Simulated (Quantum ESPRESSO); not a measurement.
# AlCl (Fm-3m) in Quantum ESPRESSO: a series of runs, part 2 of 3

Quantum ESPRESSO 7.5.

## Step 3: Phonons, PBE

File pw.in:

```
&CONTROL
  calculation = 'scf'
  prefix = 'pwscf'
  outdir = './tmp'
  pseudo_dir = './pseudo'
  tprnfor = .true.
  tstress = .true.
  disk_io = 'low'
/
&SYSTEM
  ibrav = 0
  nat = 2
  ntyp = 2
  ecutwfc = 52
  ecutrho = 312
  nbnd = 10
  occupations = 'smearing'
  smearing = 'fd'
  degauss = 0.00367493
/
&ELECTRONS
  conv_thr = 4d-10
  electron_maxstep = 120
  mixing_beta = 0.5
/
ATOMIC_SPECIES
Al    26.9815 Al.GGA_PBE-JTH.UPF
Cl    35.4500 Cl.GGA_PBE-JTH.UPF
CELL_PARAMETERS angstrom
   0.0000000000    2.8486347600    2.8486347600
   2.8486347600    0.0000000000    2.8486347600
   2.8486347600    2.8486347600    0.0000000000
ATOMIC_POSITIONS crystal
Al     0.5000000000    0.5000000000    0.5000000000
Cl     0.0000000000    0.0000000000    0.0000000000
K_POINTS automatic
6 6 6 1 1 1
```

File gamma.in:

```
&CONTROL
  calculation = 'bands'
  prefix = 'pwscf'
  outdir = './tmp'
  pseudo_dir = './pseudo'
  disk_io = 'low'
  verbosity = 'high'
/
&SYSTEM
  ibrav = 0
  nat = 2
  ntyp = 2
  ecutwfc = 52
  ecutrho = 312
  nbnd = 10
  occupations = 'smearing'
  smearing = 'fd'
  degauss = 0.00367493
/
&ELECTRONS
  conv_thr = 1d-08
  electron_maxstep = 120
  mixing_beta = 0.5
  diago_full_acc = .true.
  startingwfc = 'random'
/
ATOMIC_SPECIES
Al    26.9815 Al.GGA_PBE-JTH.UPF
Cl    35.4500 Cl.GGA_PBE-JTH.UPF
CELL_PARAMETERS angstrom
   0.0000000000    2.8486347600    2.8486347600
   2.8486347600    0.0000000000    2.8486347600
   2.8486347600    2.8486347600    0.0000000000
ATOMIC_POSITIONS crystal
Al     0.5000000000    0.5000000000    0.5000000000
Cl     0.0000000000    0.0000000000    0.0000000000
K_POINTS crystal
1
0.0 0.0 0.0 1
```

File scf2.in:

```
&CONTROL
  calculation = 'scf'
  prefix = 'pwscf'
  outdir = './tmp'
  pseudo_dir = './pseudo'
  tprnfor = .true.
  tstress = .true.
  disk_io = 'low'
/
&SYSTEM
  ibrav = 0
  nat = 2
  ntyp = 2
  ecutwfc = 52
  ecutrho = 312
  nbnd = 10
  occupations = 'fixed'
/
&ELECTRONS
  conv_thr = 1d-13
  electron_maxstep = 120
  mixing_beta = 0.5
  startingpot = 'file'
/
ATOMIC_SPECIES
Al    26.9815 Al.GGA_PBE-JTH.UPF
Cl    35.4500 Cl.GGA_PBE-JTH.UPF
CELL_PARAMETERS angstrom
   0.0000000000    2.8486347600    2.8486347600
   2.8486347600    0.0000000000    2.8486347600
   2.8486347600    2.8486347600    0.0000000000
ATOMIC_POSITIONS crystal
Al     0.5000000000    0.5000000000    0.5000000000
Cl     0.0000000000    0.0000000000    0.0000000000
K_POINTS automatic
6 6 6 1 1 1
```

File ph.in:

```
phonons of AlCl
&INPUTPH
  prefix = 'pwscf'
  outdir = './tmp'
  tr2_ph = 1d-18
  fildyn = 'dyn'
  niter_ph = 90
  alpha_mix(1) = 0.7
  epsil = .true.
/
0.0000000000 0.0000000000 0.0000000000
```

File dynmat.in:

```
&INPUT
  fildyn = 'dyn'
  asr = 'crystal'
  lperm = .true.
  filout = 'dynmat.disp'
  fileig = 'dynmat.eig'
/
```

File dynmat_lo.in:

```
&INPUT
  fildyn = 'dyn'
  asr = 'crystal'
  filout = 'dynmat_lo.disp'
  fileig = 'dynmat_lo.eig'
  q(1) = 0
  q(2) = 0
  q(3) = 1
/
```

Potentials or basis: JTH 2.0 PBE.

Launch:

```console
> OMP_NUM_THREADS=1 pw.x -in pw.in > pw.out
> OMP_NUM_THREADS=1 pw.x -in gamma.in > gamma.out
> OMP_NUM_THREADS=1 pw.x -in scf2.in > scf2.out
> OMP_NUM_THREADS=1 ph.x -in ph.in > ph.out
> OMP_NUM_THREADS=1 dynmat.x -in dynmat.in > dynmat.out
> OMP_NUM_THREADS=1 dynmat.x -in dynmat_lo.in > dynmat_lo.out
```

pw.out:

```text
This program is part of the open-source Quantum ESPRESSO suite
     for quantum simulation of materials; please cite
         "P. Giannozzi et al., J. Phys.:Condens. Matter 21 395502 (2009);
         "P. Giannozzi et al., J. Phys.:Condens. Matter 29 465901 (2017);
         "P. Giannozzi et al., J. Chem. Phys. 152 154105 (2020);
     in publications or presentations arising from this work. More details at

     file Al.GGA_PBE-JTH.UPF: wavefunction(s)  3S 0S 3P 0P renormalized
     file Cl.GGA_PBE-JTH.UPF: wavefunction(s)  3S 0S 3P 0P renormalized
     Message from routine setup:
     using ibrav=0 with symmetry is DISCOURAGED, use correct ibrav instead

     G-vector sticks info
     --------------------
     sticks:   dense  smooth     PW     G-vecs:    dense   smooth      PW
     Sum        1261     835    253                29123    15665    2733

     Using Slab Decomposition

     bravais-lattice index     =            0
     lattice parameter (alat)  =       7.6129  a.u.
     unit-cell volume          =     311.9873 (a.u.)^3
     number of atoms/cell      =            2
     number of atomic types    =            2
     number of electrons       =        10.00
     number of Kohn-Sham states=           10
     kinetic-energy cutoff     =      52.0000  Ry
     charge density cutoff     =     312.0000  Ry
     scf convergence threshold =      4.0E-10
     mixing beta               =       0.5000
     number of iterations used =            8  plain     mixing
     Exchange-correlation= SLA PW PBX PBC
                           (   1   4   3   4   0   0   0)

     celldm(1)=   7.612909  celldm(2)=   0.000000  celldm(3)=   0.000000
     celldm(4)=   0.000000  celldm(5)=   0.000000  celldm(6)=   0.000000

[... 8 lines left out ...]
               b(3) = (  0.707107  0.707107 -0.707107 )

     PseudoPot. # 1 for Al read from file:
     Al.GGA_PBE-JTH.UPF
     Pseudo is Projector augmented-wave + core cor, Zval =  3.0
     Generated using ATOMPAW code
     Shape of augmentation charge: SINC**2
     Using radial grid of  982 points,  4 beta functions with:
                l(1) =   0
                l(2) =   0
                l(3) =   1
                l(4) =   1
     Q(r) pseudized with 0 coefficients

     PseudoPot. # 2 for Cl read from file:
     Cl.GGA_PBE-JTH.UPF
     Pseudo is Projector augmented-wave + core cor, Zval =  7.0
     Generated using ATOMPAW code
     Shape of augmentation charge: SINC**2
     Using radial grid of 1004 points,  4 beta functions with:
                l(1) =   0
                l(2) =   0
                l(3) =   1
                l(4) =   1
     Q(r) pseudized with 0 coefficients

     atomic species   valence    mass     pseudopotential
     Al                3.00    26.98150     Al( 1.00)
     Cl                7.00    35.45000     Cl( 1.00)

     48 Sym. Ops., with inversion, found

   Cartesian axes

     site n.     atom                  positions (alat units)
         1        Al     tau(   1) = (   0.7071068   0.7071068   0.7071068  )
         2        Cl     tau(   2) = (   0.0000000   0.0000000   0.0000000  )

     number of k points=    28  Fermi-Dirac smearing, width (Ry)=  0.0037
                       cart. coord. in units 2pi/alat
        k(    1) = (   0.0589256   0.0589256   0.0589256), wk =   0.0185185
        k(    2) = (   0.1767767   0.1767767  -0.0589256), wk =   0.0555556
        k(    3) = (   0.2946278   0.2946278  -0.1767767), wk =   0.0555556
        k(    4) = (  -0.2946278  -0.2946278   0.4124790), wk =   0.0555556
        k(    5) = (  -0.1767767  -0.1767767   0.2946278), wk =   0.0555556
        k(    6) = (  -0.0589256  -0.0589256   0.1767767), wk =   0.0555556
[... 20 lines left out ...]
        k(   27) = (   0.2946278   0.2946278   0.2946278), wk =   0.0185185
        k(   28) = (  -0.2946278  -0.2946278   0.8838835), wk =   0.0555556

     Dense  grid:    29123 G-vectors     FFT dimensions: (  45,  45,  45)

     Smooth grid:    15665 G-vectors     FFT dimensions: (  36,  36,  36)

     Check: negative core charge=   -0.000008

     Initial potential from superposition of free atoms

     starting charge       9.9977, renormalised to      10.0000

     negative rho (up, down):  8.693E-02 0.000E+00
     Starting wfcs are   16 randomized atomic wfcs

     Self-consistent Calculation

     iteration #  1     ecut=    52.00 Ry     beta= 0.50
     Davidson diagonalization with overlap
     ethr =  1.00E-02,  avg # of iterations =  6.8

     Threshold (ethr) on eigenvalues was too large:
     Diagonalizing with lowered threshold

     Davidson diagonalization with overlap
     ethr =  2.16E-04,  avg # of iterations =  3.7

     negative rho (up, down):  8.912E-02 0.000E+00

     total energy              =    -118.85642213 Ry
     estimated scf accuracy    <       0.02115891 Ry

     iteration #  2     ecut=    52.00 Ry     beta= 0.50
     Davidson diagonalization with overlap
     ethr =  2.12E-04,  avg # of iterations =  1.9
[... 51 lines left out ...]
     iteration #  8     ecut=    52.00 Ry     beta= 0.50
     Davidson diagonalization with overlap
     ethr =  9.58E-11,  avg # of iterations =  2.0

     negative rho (up, down):  8.901E-02 0.000E+00

     End of self-consistent calculation

          k = 0.0589 0.0589 0.0589 (  1971 PWs)   bands (ev):

   -11.5486   0.4237   0.9908   0.9908   2.2917  10.2131  10.4925  10.4925
    11.3392  11.3392

          k = 0.1768 0.1768-0.0589 (  1973 PWs)   bands (ev):

   -11.4332  -0.6379   0.7600   0.9975   3.5778   8.6565   9.1815   9.4895
    11.6944  12.1482

          k = 0.2946 0.2946-0.1768 (  1976 PWs)   bands (ev):

   -11.2442  -1.6505   0.6422   0.8927   4.9827   6.9574   8.2897   8.7006
    12.5430  13.3914

          k =-0.2946-0.2946 0.4125 (  1978 PWs)   bands (ev):

   -11.1744  -1.9431   0.6850   0.7838   5.6799   6.1700   8.2173   8.3571
    12.9481  14.8385

          k =-0.1768-0.1768 0.2946 (  1979 PWs)   bands (ev):
[... 6 lines left out ...]
   -11.4877  -0.1888   0.8758   0.9140   3.0783   9.0306   9.8312  10.1345
    10.9102  12.3111

          k = 0.2946 0.0589 0.0589 (  1977 PWs)   bands (ev):

   -11.3812  -0.7193   0.6855   0.7007   3.8072   7.8702   9.3887  10.0391
    10.5430  13.3302

          k = 0.4125 0.1768-0.0589 (  1977 PWs)   bands (ev):

   -11.2292  -1.2561   0.2935   0.6039   4.2515   7.4825   8.8994   9.3112
    11.2121  14.6612

          k =-0.1768-0.4125 0.5303 (  1982 PWs)   bands (ev):

   -11.1262  -1.5790   0.0248   0.5243   4.7222   7.0386   8.7977   8.9957
    12.4482  14.0961

          k =-0.0589-0.2946 0.4125 (  1971 PWs)   bands (ev):

   -11.1839  -1.4471   0.0315   0.7180   4.9261   6.9069   8.6077   8.9736
    12.4955  14.5146

          k = 0.0589-0.1768 0.2946 (  1972 PWs)   bands (ev):

   -11.3386  -1.0475   0.5435   0.8783   4.2209   7.6482   8.9865   9.2384
    11.4314  13.3421

          k = 0.5303 0.0589 0.0589 (  1987 PWs)   bands (ev):

   -11.1476  -1.1438   0.1881   0.3090   3.1301   8.5059   8.7618  10.3814
    10.6560  14.5452

          k =-0.0589-0.5303 0.6482 (  1982 PWs)   bands (ev):

   -11.0804  -1.0281  -0.3227   0.1295   3.3201   8.4722   9.2542   9.6679
    11.2254  15.3973

          k = 0.0589-0.4125 0.5303 (  1966 PWs)   bands (ev):

   -11.0971  -1.2518  -0.4599   0.4116   4.3726   7.5099   8.9936   9.1923
    12.3214  13.9610

          k = 0.1768-0.2946 0.4125 (  1970 PWs)   bands (ev):

   -11.1792  -1.7334   0.4090   0.7384   5.1986   6.5763   8.4297   8.7781
    12.5536  14.3986

          k =-0.6482 0.0589 0.0589 (  1989 PWs)   bands (ev):

   -11.0842  -1.1182   0.0082   0.2149   2.6633   8.3435   9.5881  10.5604
    10.7365  14.8795

          k =-0.5303 0.1768-0.0589 (  1977 PWs)   bands (ev):

   -11.1347  -1.2280   0.0158   0.2946   3.7112   8.1705   8.8209   9.5797
    11.1990  15.2450

          k =-0.4125 0.0589 0.0589 (  1983 PWs)   bands (ev):

   -11.2567  -1.0392   0.4401   0.4785   3.7562   7.8321   8.9328  10.1578
    10.5113  14.0203

          k = 0.1768 0.1768 0.1768 (  1973 PWs)   bands (ev):

   -11.3854  -1.0194   0.9149   0.9149   3.9237   8.2840   9.0022   9.0022
    11.9682  12.5073

          k = 0.2946 0.2946 0.0589 (  1975 PWs)   bands (ev):
[... 21 lines left out ...]
   -11.1152  -1.3037  -0.2053   0.3147   4.4163   7.4776   8.9805   9.0663
    12.3599  13.9860

          k =-0.0589-0.2946 0.6482 (  1964 PWs)   bands (ev):

   -11.0766  -0.9383  -0.4845  -0.0711   4.0777   8.0208   9.0095   9.2881
    12.3167  13.8687

          k =-0.7660 0.1768 0.1768 (  1974 PWs)   bands (ev):

   -11.0855  -1.0827  -0.5821   0.4029   3.7354   8.0743   9.3624   9.4439
    11.1479  15.8744

          k = 0.2946 0.2946 0.2946 (  1967 PWs)   bands (ev):

   -11.2095  -1.8997   0.8457   0.8457   5.2979   6.7252   8.1728   8.1728
    12.7507  14.6729

          k =-0.2946-0.2946 0.8839 (  1984 PWs)   bands (ev):

   -11.1485  -1.7605   0.2348   0.7244   5.2558   6.5059   8.4007   8.8516
    13.1533  14.2629

     the Fermi energy is     5.9249 ev

!    total energy              =    -118.86250017 Ry
     total all-electron energy =      -118.862500 Ry
     estimated scf accuracy    <          3.1E-10 Ry
     smearing contrib. (-TS)   =      -0.00001786 Ry
     internal energy E=F+TS    =    -118.86248230 Ry

     The total energy is F=E-TS. E is the sum of the following terms:
     one-electron contribution =      -2.80728070 Ry
     hartree contribution      =       6.14567233 Ry
     xc contribution           =      -9.56499422 Ry
     ewald contribution        =     -28.95065045 Ry
     one-center paw contrib.   =     -83.68522927 Ry

     convergence has been achieved in   8 iterations

     negative rho (up, down):  8.901E-02 0.000E+00

     Forces acting on atoms (cartesian axes, Ry/au):

     atom    1 type  1   force =    -0.00000000   -0.00000000    0.00000000
     atom    2 type  2   force =     0.00000000    0.00000000   -0.00000000

     Total force =     0.000000     Total SCF correction =     0.000000

     Computing stress (Cartesian axis) and pressure

     negative rho (up, down):  8.901E-02 0.000E+00
          total   stress  (Ry/bohr**3)                   (kbar)     P=       56.95
   0.00038712   0.00000000   0.00000000           56.95        0.00        0.00
   0.00000000   0.00038712   0.00000000            0.00       56.95        0.00
  -0.00000000   0.00000000   0.00038712           -0.00        0.00       56.95

=------------------------------------------------------------------------------=
   JOB DONE.
=------------------------------------------------------------------------------=
```

Wall time 2.1 min (1 thread of Intel Xeon 6975P-C (Granite Rapids), shared host); peak memory 0.09 GiB.

What came out:

```
Free energy                                             : -1617.2067 eV
Pressure after relaxing                                 : 5.7 GPa
Electronic dielectric tensor (diagonal)                 : 26.50
Born charges (mean of the diagonal)                     : Al +2.72; Cl -2.62 e
Highest phonon frequency at Γ, LO-TO splitting left out : 109 cm⁻¹
Static dielectric tensor (diagonal)                     : 67.83
```

Levels at points of the mesh, in eV from the valence-band top:
```tsv
k point	band 1	band 2	band 3	band 4	band 5	band 6	band 7	band 8	band 9	band 10
(0.08, 0.08, 0.08)	-17.23	-5.26	-4.69	-4.69	-3.39	4.53	4.81	4.81	5.66	5.66
```

Phonon frequencies in cm⁻¹ (negative: imaginary):
```
              q point        frequencies
(0.000, 0.000, 0.000)  4 4 4 109 109 109
```

Electronic dielectric tensor:
```
26.50  0.00  0.00
 0.00 26.50  0.00
 0.00  0.00 26.50
```

Born effective charge tensors (e):
atom 1, Al
```
2.72 0.00 0.00
0.00 2.72 0.00
0.00 0.00 2.72
```
atom 2, Cl
```
-2.62  0.00  0.00
 0.00 -2.62  0.00
 0.00  0.00 -2.62
```

Optical modes at Γ, degenerate ones joined, polar ones without the macroscopic field:
| cm⁻¹ | components | symmetry | active in | IR intensity, summed ((D/Å)²/amu) |
| --- | --- | --- | --- | --- |
| 109 | 3 | T1u | IR | 32.21 |

Zone-centre frequencies without and with the macroscopic field along z (cm⁻¹):
|  | optical modes in rising order |
| --- | --- |
| without | 109 109 109 |
| with the field | 109 109 175 |

Static dielectric tensor, electrons and zone-centre modes:
```
67.83  0.00  0.00
 0.00 67.83  0.00
 0.00  0.00 67.83
```

Caveat: the mesh is thin for the dielectric tensor, Born charges and intensities, which usually come out too large; the cell is more than 3 GPa from zero pressure, which shifts response properties; the gap on the mesh is small and may close between mesh points, in which case fixed occupations spoil the response; the Born charges break their sum rule by 0.10 e, a sign of too thin a mesh.

(Part 2 of 3 ends here.)
